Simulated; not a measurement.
The calculation used DFT PBE, scalar-relativistic, plane waves, PAW. All cells share a 420 eV cutoff and Γ-centred k meshes spaced at most about 0.3 Å⁻¹ (about 0.25 or finer for metals, 2π included). No spin polarisation.

All energies are static (0 K, no zero-point motion).

Problem. Which of these relaxed structures of MgZr2N4 is the lowest in energy?
A.

```
Mg Zr N
1.0
     0.00000    4.58792    4.58792
     4.58792    0.00000    4.58792
     4.58792    4.58792    0.00000
Mg Zr N
2 4 8
Direct
  0.50000 0.50000 0.50000
  0.75000 0.75000 0.75000
  0.12500 0.12500 0.12500
  0.12500 0.62500 0.12500
  0.62500 0.12500 0.12500
  0.12500 0.12500 0.62500
  0.36425 0.90725 0.36425
  0.36425 0.36425 0.90725
  0.90725 0.36425 0.36425
  0.36425 0.36425 0.36425
  0.88575 0.34275 0.88575
  0.88575 0.88575 0.34275
  0.88575 0.88575 0.88575
  0.34275 0.88575 0.88575
```

B.

```
Mg Zr N
1.0
     5.38308    0.00000    0.00000
     0.00000    3.28852    0.00000
    -1.94694    0.00000    5.31639
Mg Zr N
1 2 4
Direct
  0.50000 0.00000 0.50000
  0.00000 0.00000 0.00000
  0.00000 0.50000 0.50000
  0.77103 0.50000 0.74999
  0.78432 0.00000 0.27434
  0.22897 0.50000 0.25001
  0.21568 0.00000 0.72566
```

C.

```
Mg Zr N
1.0
    -3.15366    3.28252    4.51845
     3.15366   -3.28252    4.51845
     3.15366    3.28252   -4.51845
Mg Zr N
2 4 8
Direct
  0.50000 0.00000 0.00000
  0.50000 0.50000 0.50000
  0.12035 0.87035 0.25000
  0.87965 0.12965 0.75000
  0.00000 0.50000 0.50000
  0.50000 0.50000 0.00000
  0.25277 0.27026 0.51749
  0.72980 0.74102 0.98878
  0.25224 0.74102 0.51122
  0.25277 0.73528 0.98251
  0.74723 0.72974 0.48251
  0.74776 0.25898 0.48878
  0.74723 0.26472 0.01749
  0.27020 0.25898 0.01122
```

Solution. A. The next of these, C, lies 49 meV/atom higher. Forms: A spinel type, Fd-3m; C Imma; B P2/m. Counting N atoms around Mg and Zr (those within 1.25 times the shortest such distance or 1.15 times the sum of covalent radii; a slash parts the counts of unlike sites): A has Mg 4, Zr 6; C has Mg 6, Zr 4/6; B has Mg 6, Zr 6. All come from invented guesses. The lowest form computed isn't among them: it has space group Cmmm (No. 65), 13.4 Å³/atom and lies 41 meV/atom below the best shown.

For metals, differences of a few meV/atom aren't resolved. Cells relaxed within their symmetry can be saddle points. Some types were kept out of the candidates beforehand, so the set may lack a known form.
